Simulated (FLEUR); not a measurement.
# Anisotropy, exchange couplings and spiral energies of free-standing square Co monolayer, spacing 2.65 A with FLEUR

One state of free-standing square Co monolayer, spacing 2.65 A is converged without symmetry. Force theorems then give its anisotropy, exchange couplings and spiral energies.

Program: FLEUR MaX-R8.1. Level of theory: LDA (VWN); all-electron FLAPW film, Dirac cores, scalar-relativistic bands. Results are calculated unless marked as measured.

## (1) Set-up

The cell holds 1 atom: 1 Co. Cell: a = 2.650 Å, b = 2.650 Å, c = 14.000 Å, α = 90.0°, β = 90.0°, γ = 90.0°. Model lattice. Vacuum lies along c.

## (2) Self-consistent state

The force theorems are single passes in this state's potential, so it has to be converged first.

No symmetry is used, so that later steps may turn the spins freely; k and −k are joined. FLEUR takes the sheet as a true film: the images along c are dropped, heights are typed in bohr, and the vacuum on both sides is semi-infinite. inpgen writes inp.xml from crystal.txt; cutoffs, mixing, functional, smearing and local orbitals are then set in the file. The k list scf (kpts.xml, not shown) is a Γ-centred 12×12×1 mesh; where the ranks do not divide the number of points, some are split in two of half the weight.

Input file inp.xml:

```
<?xml version="1.0" encoding="UTF-8" standalone="no"?>
<fleurInput fleurInputVersion="0.39">
   <comment>
      Co
   </comment>
   <calculationSetup>
      <cutoffs Kmax="3.6" Gmax="10.8" GmaxXC="10.8" numbands="0"/>
      <scfLoop itmax="120" minDistance="0.00002" maxIterBroyd="15" imix="Anderson" alpha="0.03" precondParam="0.0" spinf="2.0" sdNocoIR="T"/>
      <coreElectrons ctail="F" frcor="F" kcrel="0" coretail_lmax="0"/>
      <xcFunctional name="vwn" relativisticCorrections="F"/>
      <magnetism jspins="2" l_noco="F" l_ss="F">
         <qss>0.0 0.0 0.0</qss>
         <mtNocoParams l_mperp="F" l_mtNocoPot="F" l_relaxSQA="F" mag_mixing_scheme="0" mix_RelaxWeightOffD="1.0" l_constrained="F" mix_constr="1.0"/>
         <sourceFreeMag l_sourceFree="F" l_scaleMag="F" mag_scale="1.0"/>
      </magnetism>
      <soc l_soc="F" theta="0.0" phi="0.0" spav="F"/>
      <expertModes spex="0" secvar="F"/>
      <geometryOptimization l_f="F" forcealpha="1.0" forcemix="BFGS" epsdisp="0.00001" epsforce="0.00001"/>
      <ldaU l_linMix="F" mixParam="0.05" spinf="1.0"/>
   </calculationSetup>
   <cell>
      <bzIntegration valenceElectrons="17.0" mode="hist" fermiSmearingEnergy="0.00293995">
         <kPointListSelection listName="scf"/>
         <xi:include xmlns:xi="http://www.w3.org/2001/XInclude" href="kpts.xml"> </xi:include>
      </bzIntegration>
      <xi:include xmlns:xi="http://www.w3.org/2001/XInclude" href="sym.xml"> </xi:include>
      <filmLattice scale="1.0" dVac="5.56" dTilda="8.06">
         <bravaisMatrixFilm>
            <row-1>    5.0077742301899999     0.0000000000000000</row-1>
            <row-2>    0.0000000000000000     5.0077742301899999</row-2>
         </bravaisMatrixFilm>
         <vacuumEnergyParameters vacuum="1" spinUp="-.25" spinDown="-.25"/>
         <vacuumEnergyParameters vacuum="2" spinUp="-.25" spinDown="-.25"/>
      </filmLattice>
   </cell>
   <atomSpecies>
      <species name="Cobalt (Co2.000" element="Co" atomicNumber="27">
         <mtSphere radius="2.38" gridPoints="787" logIncrement="0.016"/>
         <atomicCutoffs lmax="8" lnonsphr="6"/>
         <electronConfig flipSpins="F">
            <coreConfig>(1s1/2) (2s1/2) (2p1/2) (2p3/2)</coreConfig>
            <valenceConfig>(3s1/2) (3p1/2) (3p3/2) (4s1/2) (3d3/2) (3d5/2)</valenceConfig>
            <stateOccupation state="(3d3/2)" spinUp="1.5" spinDown="1.3"/>
            <stateOccupation state="(3d5/2)" spinUp="3.0" spinDown="1.2"/>
         </electronConfig>
         <energyParameters s="4" p="4" d="3" f="4"/>
         <lo type="SCLO" l="0" n="3" eDeriv="0"/>
         <lo type="SCLO" l="1" n="3" eDeriv="0"/>
      </species>
   </atomSpecies>
   <atomGroups>
      <atomGroup species="Cobalt (Co2.000">
         <filmPos label="                   1">.0000000000 .0000000000 .0000000000</filmPos>
         <force calculate="T" relaxXYZ="TTT"/>
         <nocoParams  alpha="0.0" beta="0.0"/>
      </atomGroup>
   </atomGroups>
   <output dos="F" band="F" slice="F">
      <bandDOS minEnergy="-.5*Htr" maxEnergy="0.5*Htr" sigma="0.015" storeEVData="T"/>
      <plotting iplot="0" polar="F">
         <plot TwoD="T" vec1="  1.0  0.0  0.0" vec2="  0.0  1.0  0.0" vec3="  0.0  0.0  1.0" zero="  0.0  0.0 -0.5" file="plot"/>
      </plotting>
      <moessbauerParams electricFieldGradient="F" isomerShift="F" coreHyperfine="F" valenceHyperfine="F"/>
   </output>
</fleurInput>
```

Input file crystal.txt:

```
Co
&input film=T cartesian=F /
2.65000000000  0.00000000000  0.00000000000
0.00000000000  2.65000000000  0.00000000000
0.00000000000  0.00000000000  1.00000000000
1.8897261246
1.0 1.0 1.0

1
27 0.00000000000  0.00000000000  0.00000000000 : 2.000

&kpt div1=12 div2=12 div3=1 gamma=T /
```

The run is started by

```sh
> OMP_NUM_THREADS=1 inpgen -f crystal.txt -nosym -noco > inpgen.log  # inp.xml is then edited as shown
> OMP_NUM_THREADS=1 mpirun -n 8 fleur_MPI > fleur.log
```

The program printed:

```text
Welcome to FLEUR        (www.flapw.de)
      MaX-Release 8.1          (www.max-centre.eu)

 ========== k-point set info ==========
 Selected k-point list: scf
 k-point list type: mesh
 0 x 0 x 0
 Number of k points: 80

 ------------Calculation Setup---------------------------
 Number of MPI-tasks      :            8
 Number of PE/node        :            8
 Number of OMP-threads    :            1
 k-points in parallel     :            8
 pe's per k-point         :            1
 No of k-point loops      :           10
 Eigenvalue solver        :       lapack
 Number of basis functions:          174
 Approximate size of matrices (H+S) per k-point:         0.001 GB
 --------------------------------------------------------
 Complex matrix made real
 Complex matrix made real
 Iteration:     1   Distance:      18.77160035 me/bohr^3
 Iteration:     2   Distance:      15.36433738 me/bohr^3
 Iteration:     3   Distance:       6.90835458 me/bohr^3
 Iteration:     4   Distance:       6.39143132 me/bohr^3
 Iteration:     5   Distance:       3.32426027 me/bohr^3
 Iteration:     6   Distance:       3.25108097 me/bohr^3
 Iteration:     7   Distance:       2.31333162 me/bohr^3
 Iteration:     8   Distance:       0.86967994 me/bohr^3
 Iteration:     9   Distance:       0.90976057 me/bohr^3
 Iteration:    10   Distance:       0.21740112 me/bohr^3
 Iteration:    11   Distance:       0.24242443 me/bohr^3
 Iteration:    12   Distance:       0.02671407 me/bohr^3
 Iteration:    13   Distance:       0.01543532 me/bohr^3
 Iteration:    14   Distance:       0.00432657 me/bohr^3
 Iteration:    15   Distance:       0.00157021 me/bohr^3
 Iteration:    16   Distance:       0.00146454 me/bohr^3
 Iteration:    17   Distance:       0.00088357 me/bohr^3
 Iteration:    18   Distance:       0.00028271 me/bohr^3
 Iteration:    19   Distance:       0.00003823 me/bohr^3
 Iteration:    20   Distance:       0.00002297 me/bohr^3
 Iteration:    21   Distance:       0.00000886 me/bohr^3

 ********************************************************************
 Run finished successfully
 Stop message:
   all done
 ********************************************************************

--- out.xml (last complete iteration) ---
<iteration numberForCurrentRun="   21" overallNumber="   21">
         <energyParameters units="Htr">
            <atomicEP atomType="1" spin="1" branch="4s" branchLowest="-3.68" branchHighest="1.04" value="-0.2567844207"/>
            <atomicEP atomType="1" spin="1" branch="4p" branchLowest="-2.34" branchHighest="1.60" value="-0.1067772769"/>
            <atomicEP atomType="1" spin="1" branch="3d" branchLowest="-9.99" branchHighest="-0.17" value="-0.2606873753"/>
            <atomicEP atomType="1" spin="1" branch="4f" branchLowest="-9.99" branchHighest="2.84" value="0.2194399369"/>
            <loAtomicEP atomType="1" spin="1" branch="3s" branchLowest="-32.87" branchHighest="-3.68" value="-3.6804763836"/>
            <loAtomicEP atomType="1" spin="1" branch="3p" branchLowest="-28.17" branchHighest="-2.34" value="-2.3462187410"/>
            <vacuumEP vacuum="1" spin="1" vzIR="-0.2348795340" vzInf="-0.0000234857" value="-0.2500234857"/>
            <vacuumEP vacuum="2" spin="1" vzIR="-0.2348795340" vzInf="-0.0000234857" value="-0.2500234857"/>
            <atomicEP atomType="1" spin="2" branch="4s" branchLowest="-3.59" branchHighest="1.09" value="-0.2436712609"/>
            <atomicEP atomType="1" spin="2" branch="4p" branchLowest="-2.25" branchHighest="1.64" value="-0.0976288673"/>
            <atomicEP atomType="1" spin="2" branch="3d" branchLowest="-9.99" branchHighest="-0.09" value="-0.1932658446"/>
            <atomicEP atomType="1" spin="2" branch="4f" branchLowest="-9.99" branchHighest="2.88" value="0.2256651905"/>
            <loAtomicEP atomType="1" spin="2" branch="3s" branchLowest="-32.83" branchHighest="-3.59" value="-3.5959725002"/>
            <loAtomicEP atomType="1" spin="2" branch="3p" branchLowest="-28.14" branchHighest="-2.25" value="-2.2641734346"/>
            <vacuumEP vacuum="1" spin="2" vzIR="-0.2358105372" vzInf="-0.0000234857" value="-0.2500234857"/>
            <vacuumEP vacuum="2" spin="2" vzIR="-0.2358105372" vzInf="-0.0000234857" value="-0.2500234857"/>
         </energyParameters>
         <bandgap value="0.0000000000" units="eV"/>
         <sumValenceSingleParticleEnergies value="-23.3156087881" units="Htr"/>
         <FermiEnergy value="-0.1848073662" units="Htr"/>
         <valenceDensity>
            <mtCharges spin="1">
               <mtCharge atomType="1" total="8.9184587" s="1.2183804" p="3.0658419" d="4.6297417" f="0.0033086"/>
            </mtCharges>
            <mtCharges spin="2">
               <mtCharge atomType="1" total="6.8249523" s="1.1982586" p="3.0730529" d="2.5499753" f="0.0027092"/>
            </mtCharges>
            <spinDependentCharge spin="1" total="9.5327615" interstitial="0.5311417" mtSpheres="8.9184587" vacuum1="0.0415805" vacuum2="0.0415805"/>
            <spinDependentCharge spin="2" total="7.4672387" interstitial="0.5489406" mtSpheres="6.8249523" vacuum1="0.0466729" vacuum2="0.0466729"/>
            <totalCharge value="17.0000001898"/>
         </valenceDensity>
         <coreStates atomType="     1" atomicNumber=" 27" spin="1" kinEnergy="    622.9563731090" eigValSum="   -395.6907318387" lostElectrons=" 0.000000">
            <state n="1" l="0" j="0.5" energy="-278.2827311890" weight="1.0000000000"/>
            <state n="2" l="0" j="0.5" energy="-32.8709412847" weight="1.0000000000"/>
            <state n="2" l="1" j="0.5" energy="-28.5410962460" weight="1.0000000000"/>
            <state n="2" l="1" j="1.5" energy="-27.9979815595" weight="2.0000000000"/>
         </coreStates>
         <coreStates atomType="     1" atomicNumber=" 27" spin="2" kinEnergy="    623.3421383607" eigValSum="   -395.5463926369" lostElectrons=" 0.000000">
            <state n="1" l="0" j="0.5" energy="-278.2822640212" weight="1.0000000000"/>
            <state n="2" l="0" j="0.5" energy="-32.8275188158" weight="1.0000000000"/>
            <state n="2" l="1" j="0.5" energy="-28.5082251520" weight="1.0000000000"/>
            <state n="2" l="1" j="1.5" energy="-27.9641923240" weight="2.0000000000"/>
         </coreStates>
         <allElectronCharges>
            <spinDependentCharge spin="1" total="14.5327615" interstitial="0.5311417" mtSpheres="13.9184587" vacuum1="0.0415805" vacuum2="0.0415805"/>
            <spinDependentCharge spin="2" total="12.4672387" interstitial="0.5489406" mtSpheres="11.8249523" vacuum1="0.0466729" vacuum2="0.0466729"/>
            <totalCharge value="27.0000001898"/>
         </allElectronCharges>
         <magneticMomentsInMTSpheres units="muBohr">
            <globalMagMoment atomType="1" vec="0.00000   0.00000   2.09351"/>
            <localMagMoment atomType="1" vec="0.00000   0.00000   2.09351"/>
         </magneticMomentsInMTSpheres>
         <moessbauerParams unitsHFF="kG" unitsIS="e/bohr^3" unitsEFG="Htr/bohr^2">
         </moessbauerParams>
         <totalEnergy value="    -1391.0460712503" units="Htr">
            <sumOfEigenvalues value="     -814.5527332638">
               <coreElectrons value="-791.2371244757"/>
               <valenceElectrons value="-23.3156087881"/>
            </sumOfEigenvalues>
            <densityCoulombPotentialIntegral value="-2149.5782035541"/>
            <densityEffectivePotentialIntegral value="-2225.2925578411"/>
            <chargeDenXCDenIntegral value="-57.1941663895"/>
            <FockExchangeEnergyValence value="0.0000000000"/>
            <FockExchangeEnergyCore value="0.0000000000"/>
            <atomTypeDependentContributions atomType="1">
               <electronNucleiInteractionDifferentMTs value="1664.6853361509"/>
               <MadelungTerm value="-5.1172915101"/>
            </atomTypeDependentContributions>
            <tkbTimesEntropy value="0.0022546487"/>
            <freeEnergy value="-1391.0483258989"/>
            <extrapolationTo0K value="-1391.0471985746"/>
         </totalEnergy>
         <densityConvergence units="me/bohr^3">
            <chargeDensity spin="1" distance="0.0000046892"/>
            <chargeDensity spin="2" distance="0.0000065164"/>
            <overallChargeDensity distance="0.0000088571"/>
            <spinDensity distance="0.0000071031"/>
         </densityConvergence>
      </iteration>
```

It took 28 s on 8 MPI ranks of Intel Xeon Platinum 8259CL at 2.50GHz (Skylake/Cascade Lake), shared host; peak memory 0.92 GiB.

This step gave:

```
free energy                                                       : -37852.3533 eV
program's band gap on this mesh (in a metal only a level spacing) : 0 eV
magnetization                                                     : 2.066 μB
final state                                                       : ferromagnetic
largest moment                                                    : 2.094 μB
```

After 21 cycles the largest moment stands at 2.09 μB.

## (3) Anisotropy by the force theorem, rung 1

Anisotropy is a small difference, so it is taken from sums over occupied states at a frozen potential, where most errors cancel.

One pass with spin–orbit coupling for each direction, from the saved density. Inversion lets half of the mesh serve, which the program's warning doesn't know. The k list mae (kpts.xml, not shown) is a Γ-centred 10×10×1 mesh.

inp.xml: that of step 2 with these lines changed.

```diff
@@ -6,4 +6,4 @@
    <calculationSetup>
-      <cutoffs Kmax="3.6" Gmax="10.8" GmaxXC="10.8" numbands="0"/>
-      <scfLoop itmax="120" minDistance="0.00002" maxIterBroyd="15" imix="Anderson" alpha="0.03" precondParam="0.0" spinf="2.0" sdNocoIR="T"/>
+      <cutoffs Kmax="3.6" Gmax="10.8" GmaxXC="10.8" numbands="41"/>
+      <scfLoop itmax="1" minDistance="0.00002" maxIterBroyd="15" imix="Anderson" alpha="0.03" precondParam="0.0" spinf="2.0" sdNocoIR="T"/>
       <coreElectrons ctail="F" frcor="F" kcrel="0" coretail_lmax="0"/>
@@ -15,3 +15,3 @@
       </magnetism>
-      <soc l_soc="F" theta="0.0" phi="0.0" spav="F"/>
+      <soc l_soc="T" theta="0.0" phi="0.0" spav="F"/>
       <expertModes spex="0" secvar="F"/>
@@ -22,3 +22,3 @@
       <bzIntegration valenceElectrons="17.0" mode="hist" fermiSmearingEnergy="0.00293995">
-         <kPointListSelection listName="scf"/>
+         <kPointListSelection listName="mae"/>
          <xi:include xmlns:xi="http://www.w3.org/2001/XInclude" href="kpts.xml"> </xi:include>
@@ -64,2 +64,5 @@
    </output>
+   <forceTheorem>
+      <MAE theta="0.0 1.5707963 1.5707963 0.5235988 1.0471976" phi="0.0 0.0 1.5707963 0.0 0.0"/>
+   </forceTheorem>
 </fleurInput>
```

The run is started by

```sh
> OMP_NUM_THREADS=1 mpirun -n 8 fleur_MPI -warn_only > fleur.log
```

The program printed:

```text
[banner, memory and clock lines left out]
Welcome to FLEUR        (www.flapw.de)
      MaX-Release 8.1          (www.max-centre.eu)
************FLEUR-Warning*****************
Error message: k-point set is not compatible to missing time-reversal symmetry in calculation.
Error occurred in subroutine: gen_bz
Error from PE:0/8
Other PEs with error messages:
     1-k-point set is not compatible to missing time-reversal symmetry in calculation.
     2-k-point set is not compatible to missing time-reversal symmetry in calculation.
     3-k-point set is not compatible to missing time-reversal symmetry in calculation.
     4-k-point set is not compatible to missing time-reversal symmetry in calculation.
     5-k-point set is not compatible to missing time-reversal symmetry in calculation.
     6-k-point set is not compatible to missing time-reversal symmetry in calculation.
     7-k-point set is not compatible to missing time-reversal symmetry in calculation.
*****************************************

 ========== k-point set info ==========
 Selected k-point list: mae
 k-point list type: mesh
 0 x 0 x 0
 Number of k points: 56

************FLEUR-Warning*****************
Error message: k-point set is not compatible to missing time-reversal symmetry in calculation.
Error occurred in subroutine: gen_bz
Error from PE:1/8
Other PEs with error messages:
     5-k-point set is not compatible to missing time-reversal symmetry in calculation.
     6-k-point set is not compatible to missing time-reversal symmetry in calculation.
     7-k-point set is not compatible to missing time-reversal symmetry in calculation.
*****************************************
 [... set-up left out ...]
 ********************************************************************
 Run finished successfully
 Stop message:
   Forcetheorem MAE
 ********************************************************************

--- out.xml (force theorem) ---
<Forcetheorem_MAE Angles="5" units="Htr">
            <Angle theta="0.0000000" phi="0.0000000" ev-sum="-23.315907814"/>
            <Angle theta="1.5707963" phi="0.0000000" ev-sum="-23.316000112"/>
            <Angle theta="1.5707963" phi="1.5707963" ev-sum="-23.316000112"/>
            <Angle theta="0.5235988" phi="0.0000000" ev-sum="-23.315931001"/>
            <Angle theta="1.0471976" phi="0.0000000" ev-sum="-23.315977148"/>
         </Forcetheorem_MAE>
```

Run time: 4.2 s. Hardware: 8 MPI ranks; peak memory 0.63 GiB.

Anisotropy energies, by row:

| axis | x | y | z | band energy less the first axis' (meV a cell) |
| --- | --- | --- | --- | --- |
| z | 0 | 0 | 1 | 0 |
| x | 1 | 0 | 0 | -2.512 |
| y | 0 | 1 | 0 | -2.512 |
| 30 degrees from z toward x | 0.5 | 0 | 0.866 | -0.631 |
| 60 degrees from z toward x | 0.866 | 0 | 0.5 | -1.887 |

Shape anisotropy is not in these numbers.

## (4) Energy against the direction of the moments, rung 2

A second rung shows how far the first can be trusted.

The k list mae (kpts.xml, not shown) is a Γ-centred 24×24×1 mesh.

inp.xml is that of step 3.

The program printed:

```text
[banner, memory and clock lines left out]
Welcome to FLEUR        (www.flapw.de)
      MaX-Release 8.1          (www.max-centre.eu)
************FLEUR-Warning*****************
Error message: k-point set is not compatible to missing time-reversal symmetry in calculation.
Error occurred in subroutine: gen_bz
Error from PE:0/8
Other PEs with error messages:
     3-k-point set is not compatible to missing time-reversal symmetry in calculation.
     4-k-point set is not compatible to missing time-reversal symmetry in calculation.
[...]
********************************************************************
 Run finished successfully
 Stop message:
   Forcetheorem MAE
 ********************************************************************

--- out.xml (force theorem) ---
<Forcetheorem_MAE Angles="5" units="Htr">
            <Angle theta="0.0000000" phi="0.0000000" ev-sum="-23.316413240"/>
            <Angle theta="1.5707963" phi="0.0000000" ev-sum="-23.316486222"/>
            <Angle theta="1.5707963" phi="1.5707963" ev-sum="-23.316486222"/>
            <Angle theta="0.5235988" phi="0.0000000" ev-sum="-23.316431624"/>
            <Angle theta="1.0471976" phi="0.0000000" ev-sum="-23.316468133"/>
         </Forcetheorem_MAE>
```

Wall time 12 s (8 MPI ranks); peak memory 0.74 GiB; 92 s of CPU time.

Anisotropy energies, by row:

| axis | x | y | z | band energy less the first axis' (meV a cell) |
| --- | --- | --- | --- | --- |
| z | 0 | 0 | 1 | 0 |
| x | 1 | 0 | 0 | -1.986 |
| y | 0 | 1 | 0 | -1.986 |
| 30 degrees from z toward x | 0.5 | 0 | 0.866 | -0.5003 |
| 60 degrees from z toward x | 0.866 | 0 | 0.5 | -1.494 |

(Continued in part 2 of 2.)

[Logs and program files are shortened in this print: banners, set-up blocks, solver, clock and traceback lines can be left out without a mark of their own.]

[Logs are printed without paths, hosts, clocks, repeated set-up lines and the standing remarks that a program may print on its own settings, such as how far it seeks lower states.]

[Hosts, paths, dates, database ids (printed as entryN), source tags and the programs' standing remarks are cut or masked in the printed files.]

[Where a cell is said to come from a database of computed structures, the database is the Materials Project.]
